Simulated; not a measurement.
Method: DFT PBE, scalar-relativistic, plane waves, PAW. Settings: cutoff 420 eV, Γ-centred meshes spaced at most about 0.3 Å⁻¹, and about 0.25 Å⁻¹ or finer for metals (2π included), Gaussian smearing. Spin is collinear in cells that carry moments; the others ran without spin or lost their moments.

Temperature and zero-point effects are left out.

Two relaxed structures of Ta₂Ti:

A. (no moments)

```
CELL_PARAMETERS angstrom
2.78957 0.00000 0.00000
0.00000 2.78957 0.00000
0.00000 0.00000 7.24232
ATOMIC_POSITIONS crystal
Ti 0.00000 0.00000 0.00000
Ta 0.50000 0.50000 0.30499
Ta 0.50000 0.50000 0.69501
```

B. (parallel moments up to 0.5 μB)

```
CELL_PARAMETERS angstrom
4.79793 0.00000 0.00000
-2.39897 4.15513 0.00000
0.00000 0.00000 2.76188
ATOMIC_POSITIONS crystal
Ta 0.33333 0.66667 0.50000
Ta 0.66667 0.33333 0.50000
Ti 0.00000 0.00000 0.00000
```

**Question.** Which would you expect to be lower, and how large is the difference?

**Answer.** B is lower, by 222 meV/atom. A has space group P4/mmm (No. 123), 18.8 Å³/atom and no gap on its mesh; B has space group P6/mmm (No. 191), 18.4 Å³/atom and no gap. Counting all near atoms (those within 1.25 times the shortest distance at each site; a plus sign parts nearer from farther groups), A has Ta 9, Ti 12 and B has Ta 5+6, Ti 2+12. Their magnetic states differ too, which can make part of the margin. Even the lower one lies +0.20 eV/atom against the reference forms of the elements (uncorrected), so neither is stable at this level. In A, around Ti lie 4 Ti at 2.79 Å and 8 Ta at 2.96 Å; around Ta lie 5 Ta at 2.79–2.82 Å and 4 Ti at 2.96 Å. In B, around Ta lie 5 Ta at 2.76–2.77 Å and 6 Ti at 3.10 Å; around Ti lie 2 Ti at 2.76 Å and 12 Ta at 3.10 Å. Both come from invented guesses. The lowest form computed isn't among them: it has Ti and Ta ordered on fcc sites, space group Immm (No. 71), 18.1 Å³/atom and lies 64 meV/atom below the best shown.

Spin–orbit coupling, which can matter for Ta, is left out. Another magnetic order may lie lower. Cells relaxed within their symmetry can be saddle points. Some structure types and database cells were kept out of the candidates from the start, so a known form may be missing.
